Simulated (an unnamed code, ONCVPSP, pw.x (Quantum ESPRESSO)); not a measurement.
## What a changed setting does to a pw.x run (bcc Zr)

Potential: optimised norm-conserving Vanderbilt (ONCV), ONCVPSP 4.0.1.1 (patched build), PBE; core [Ar] 3d10, reference 4s2 4p6 4d2; waves: 4s: rc 1.85 bohr, ncon 3, nbas 7, qcut 5.9 1/bohr, 3 projectors, debl 1.1 Ha; 4p: rc 1.75 bohr, ncon 3, nbas 7, qcut 6.3 1/bohr, 2 projectors, debl 2 Ha; 4d: rc 2.25 bohr, ncon 4, nbas 8, qcut 7 1/bohr, 2 projectors, debl 2.7 Ha; local part: polynomial inside 1.45 bohr (lpopt 5, dvloc0 0 Ha); core correction: Teter function, fcfact 2.5, rcfact 1.25. In the s channel the program set the typed energies aside and used -2.535, 0.250, 1.350 Ha.

The reference run (k-mesh 13³, cutoffs 50/200 Ry, Fermi–Dirac 0.01 Ry, mixing_beta 0.4, conv_thr 1e-9, no spin) gives -0.32 GPa at 23.074 Å³/atom, where all-electron LAPW gives -0.34 GPa. This run, with its own iteration cap, changes k-mesh points per axis to 1, a wrong or extreme entry chosen on purpose.

```
&control
  calculation='scf', prefix='x', pseudo_dir='./', outdir='./tmp', tstress=.true., disk_io='none'
/
&system
  ibrav=0, nat=1, ntyp=1, ecutwfc=50, ecutrho=200, nbnd=14,
  occupations='smearing', smearing='fd', degauss=0.01
/
&electrons
  conv_thr=1e-09, mixing_beta=0.4, electron_maxstep=70
/
ATOMIC_SPECIES
Zr 1.0 Zr.UPF
CELL_PARAMETERS angstrom
  -1.79344322 1.79344322 1.79344322
  1.79344322 -1.79344322 1.79344322
  1.79344322 1.79344322 -1.79344322
ATOMIC_POSITIONS crystal
Zr 0.0000 0.0000 0.0000
K_POINTS automatic
1 1 1 0 0 0
```

```bash
pw.x < Zr.scf.in > Zr.scf.out
```

How does the run end?

It converges in 7 iterations; the free energy moves by -764.1 meV/atom and the pressure by +66.49 GPa. The result is not a property of the crystal.

```
Message from routine setup:
     using ibrav=0 with symmetry is DISCOURAGED, use correct ibrav instead
     lattice parameter (alat)  =       5.8701  a.u.
     unit-cell volume          =     155.7111 (a.u.)^3
     number of electrons       =        12.00
     number of Kohn-Sham states=           14
     kinetic-energy cutoff     =      50.0000  Ry
     charge density cutoff     =     200.0000  Ry
     scf convergence threshold =      1.0E-09
     Exchange-correlation= PBE
     number of k points=     1  Fermi-Dirac smearing, width (Ry)=  0.0100
     iteration #  1     ecut=    50.00 Ry     beta= 0.40
     total energy              =     -97.22762302 Ry
     estimated scf accuracy    <       1.86823258 Ry
     iteration #  2     ecut=    50.00 Ry     beta= 0.40
     total energy              =     -97.15103241 Ry
     estimated scf accuracy    <       0.31091826 Ry
     iteration #  3     ecut=    50.00 Ry     beta= 0.40
     total energy              =     -97.20770520 Ry
     estimated scf accuracy    <       0.00703719 Ry
     iteration #  4     ecut=    50.00 Ry     beta= 0.40
     total energy              =     -97.20802329 Ry
     estimated scf accuracy    <       0.00013523 Ry
     iteration #  5     ecut=    50.00 Ry     beta= 0.40
     total energy              =     -97.20804586 Ry
     estimated scf accuracy    <       0.00000743 Ry
     iteration #  6     ecut=    50.00 Ry     beta= 0.40
     total energy              =     -97.20804651 Ry
     estimated scf accuracy    <       0.00000071 Ry
     iteration #  7     ecut=    50.00 Ry     beta= 0.40
     the Fermi energy is    15.3554 ev
!    total energy              =     -97.20804663 Ry
     estimated scf accuracy    <          9.6E-10 Ry
     smearing contrib. (-TS)   =      -0.03819085 Ry
     The total energy is F=E-TS. E is the sum of the following terms:
     one-electron contribution =     -19.69849354 Ry
     hartree contribution      =      14.81308132 Ry
     xc contribution           =     -14.97084041 Ry
     ewald contribution        =     -77.31360316 Ry
     convergence has been achieved in   7 iterations
          total   stress  (Ry/bohr**3)                   (kbar)     P=      661.73
     Message from routine punch:
     Nothing written, as per user request (disk_io='none')
```

The run took about 0.9 s on one core of a shared host (AMD EPYC 9R45 96-Core Processor, 96 threads, 376 GiB, load 77).

Quantum ESPRESSO was version 7.5.
